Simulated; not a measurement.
Input

```yaml
crystal:
  lattice:
    - [0.0, 2.0158808852, 2.0158808852]
    - [2.0158808852, 0.0, 2.0158808852]
    - [2.0158808852, 2.0158808852, 0.0]
  atoms:
    - { symbol: Pd, position: [0.0, 0.0, 0.0], spin: 0.398 }
hamiltonian:
  xc: blyp
  pseudopotentials:
    kind: paw
    paw:
      Pd: "pseudopotentials/Pd.paw"
basis:
  ecutwfc: 420
  fft_grid_basis: typed
kpoints:
  mp_grid: { grid: [22, 22, 22], shift: [0, 0, 0] }
magnetization:
  spin_polarized: true
scf:
  occupations: { method: fermi_dirac, width: 0.05 }
```

Output

```
Engine: dft, x86_64-unknown-linux-gnu
Pseudopotentials: kind: paw
Pseudopotential: Pd, paw, valence charge 18, recommended cutoff 420 eV (normal) 
Functional definition: BLYP
  parameter beta = 0.0042
  parameter a = 0.04918
  parameter b = 0.132
  parameter c = 0.2533
  parameter d = 0.349
  exchange = b88_x(beta = beta)
  correlation = lyp_c(a = a, b = b, c = c, d = d)
Crystal: 1 atoms, lattice volume = 16.384 Å³
Basis set: ecut = 420 eV, 331 PW (Γ), exchange–correlation on 40×40×40 points (8 copies of the dense FFT grid, shifted against one another)
Bands: 14, of which v1, the nominal top of the filled ones, is band 9 counted from 1 (8 counted from 0)
Symmetry: 48 space group operations
Space group: Fm-3m (ITA 225), of the structure as read, at distance tolerance 2.5e-5 Å
Magnetic group: BNS 225.116 (UNI 1618), of the structure as read, at distance tolerance 2.5e-5 Å
k-points: 328 of 10648
Non-local potential: Pd, projectors of the file, l = 0: 2, l = 1: 2, l = 2: 2, l = 3: 1
PAW form: soft (Blöchl's): semilocal exchange-correlation on the pseudo side does not see the compensation charge
PAW frozen core: Pd, regenerated for the run's functional, and the local potential with it (the file was generated under x = pbe(κ = 0.804, μ = 0.2195149727645171), c = pbe(β = 0.06672455060314922))
PAW one-centre angular grid: Pd, 590 points (default); XC on 64 Gauss nodes
Initial density: superposition of atomic densities (chi_scale 0.1, normalization cell)
Starting moments: Σ|m| = 0.398 μB on 1 of 1 site
Initial wavefunctions: pseudopotential atomic-orbital guess
Functional: x = b88, c = lyp
SCF iter   1: F=—  HF=-6988.522420 eV  |F-HF|=—  |Δ(HF+E_count)|=         —  Δρ=7.54e-2 (↑7.54e-2 ↓6.85e-2)  dr2=3.50e0  dr2_m=7.01e-3  M=0.311 μB ∫|m|=0.322 μB  β_m=0.30  ethr=3.10e-3  ⟨swp⟩=5.4  Hψ=48604  notcnv=0
SCF iter   2: F=—  HF=-6987.879355 eV  |F-HF|=—  |Δ(HF+E_count)|=   6.43e-1  Δρ=4.09e-2 (↑4.09e-2 ↓3.91e-2)  dr2=1.08e0  dr2_m=2.63e-3  M=0.325 μB ∫|m|=0.334 μB  β_m=0.30  ethr=3.10e-3  ⟨swp⟩=2.5  Hψ=19275  notcnv=0  defer=328
spin-set hold released at iteration 2 (site moments show no strong build): the magnetisation degrees of freedom join the quasi-Newton model from the next iteration; the mixer history was kept
SCF iter   3: F=—  HF=-6987.598714 eV  |F-HF|=—  |Δ(HF+E_count)|=   2.81e-1  Δρ=1.42e-2 (↑1.05e-2 ↓1.42e-2)  dr2=3.82e-2  dr2_m=1.69e-3  M=0.315 μB ∫|m|=0.327 μB  β_m=0.30  ethr=3.10e-3  ⟨swp⟩=2.0  Hψ=15186  notcnv=0  defer=328
SCF iter   4: F=—  HF=-6987.596485 eV  |F-HF|=—  |Δ(HF+E_count)|=   2.23e-3  Δρ=3.80e-3 (↑3.80e-3 ↓3.12e-3)  dr2=5.91e-4  dr2_m=1.63e-3  M=0.312 μB ∫|m|=0.323 μB  β_m=0.43  ethr=2.12e-4  ⟨swp⟩=2.0  Hψ=22560  notcnv=0  defer=385
SCF iter   5: F=—  HF=-6987.597734 eV  |F-HF|=—  |Δ(HF+E_count)|=   1.25e-3  Δρ=2.27e-3 (↑2.10e-3 ↓2.27e-3)  dr2=8.90e-5  dr2_m=6.56e-4  M=0.307 μB ∫|m|=0.321 μB  β_m=0.72  ethr=3.29e-6  ⟨swp⟩=2.0  Hψ=12111  notcnv=0  defer=385
SCF iter   6: F=—  HF=-6987.598395 eV  |F-HF|=—  |Δ(HF+E_count)|=   6.60e-4  Δρ=3.27e-4 (↑3.27e-4 ↓2.26e-4)  dr2=4.47e-6  dr2_m=1.03e-5  M=0.301 μB ∫|m|=0.317 μB  β_m=0.86  ethr=4.95e-7  ⟨swp⟩=2.0  Hψ=14773  notcnv=0  defer=385
SCF iter   7: F=—  HF=-6987.598403 eV  |F-HF|=—  |Δ(HF+E_count)|=   8.02e-6  Δρ=1.47e-4 (↑1.25e-4 ↓1.47e-4)  dr2=1.07e-7  dr2_m=2.76e-6  M=0.298 μB ∫|m|=0.314 μB  β_m=0.93  ethr=2.48e-8  ⟨swp⟩=2.3  Hψ=14005  notcnv=0  defer=385
SCF iter   8: F=—  HF=-6987.598406 eV  |F-HF|=—  |Δ(HF+E_count)|=   2.95e-6  Δρ=1.04e-4 (↑7.28e-5 ↓1.04e-4)  dr2=1.79e-7  dr2_m=1.16e-6  M=0.295 μB ∫|m|=0.310 μB  β_m=0.96  ethr=5.56e-10  ⟨swp⟩=3.0  Hψ=20224  notcnv=0
SCF iter   9: F=—  HF=-6987.598408 eV  |F-HF|=—  |Δ(HF+E_count)|=   2.51e-6  Δρ=1.25e-5 (↑1.25e-5 ↓1.22e-5)  dr2=5.26e-9  dr2_m=2.09e-8  M=0.288 μB ∫|m|=0.303 μB  β_m=0.98  ethr=5.56e-10  ⟨swp⟩=1.0  Hψ=27768  notcnv=0
SCF iter  10: F=—  HF=-6987.598408 eV  |F-HF|=—  |Δ(HF+E_count)|=   3.04e-8  Δρ=2.04e-6 (↑8.12e-7 ↓2.04e-6)  dr2=3.19e-10  dr2_m=2.84e-10  M=0.287 μB ∫|m|=0.302 μB  β_m=0.99  ethr=2.92e-11  ⟨swp⟩=3.0  Hψ=21167  notcnv=0
SCF iter  11: F=-6987.598408 eV  HF=-6987.598408 eV  |F-HF|=0.00e0  |Δ(HF+E_count)|=  6.44e-10  Δρ=1.65e-7 (↑1.65e-7 ↓1.62e-7)  dr2=2.10e-14  dr2_m=3.99e-12  M=0.287 μB ∫|m|=0.302 μB  ethr=1.77e-12  ⟨swp⟩=2.6  Hψ=18935  notcnv=0
SCF 1 converged in 11 iterations: F = -6987.598408 eV  dr2 = 2.10e-14
SCF converged after 11 iterations
Magnetization: 0.2869 μB (9.1435 up, 8.8565 down)
Absolute magnetization: 0.3022 μB (∫|ρ↑−ρ↓|, with the PAW one-centre terms)
Spin contamination: 0.0008 ħ² per cell (⟨S²⟩ above its minimum at these occupations)
Per-site moments (μB) at R_I (Å): [(0.2936403902456587, 1.1759905112911397)]
Free energy (F): -6987.598408 eV
Harris-Foulkes:  -6987.598408 eV  (|F-HF|=0.00e0)
Internal energy: -6987.579709 eV  (E = F + TS)
E sigma→0 (E₀):  -6987.589059 eV
Entropy (-TS):   -0.018700 eV (-18.700 meV/atom)
Fermi energy:    17.652420 eV
--- Per-component energies (eV) ---
  E_band       = -168.754503
  E_kinetic    = 513.076069
  E_local      = -1897.732726  (includes V_loc(G=0)·N_el)
  E_nonlocal   = 216.101953
  E_hartree    = 767.086645
  E_xc         = -165.358980
  E_vxc        = -207.040144  (∫ρ·V_xc dr)
  E_paw        = -3768.078017  (= ΣΔE_a)
  E_vpaw       = -327.333093  (= ΣTr[D̂ρ^β])
  E_aug_tail   = 0.000150  (compensation charges beyond the density's cutoff)
  E_ewald      = -2652.761630
  E_core_change = 0.086828  (= ΣΔE_core)
  E_smearing   = -0.018700  (= −TS)
  E_closure    = -0.000000  (closes the sum)
  Σ components = -6987.598408   (vs F -6987.598408, Δ=0.00e0)
```

The run behind this took 14 s (wall time) on one thread (processor not recorded). The program was a development build.
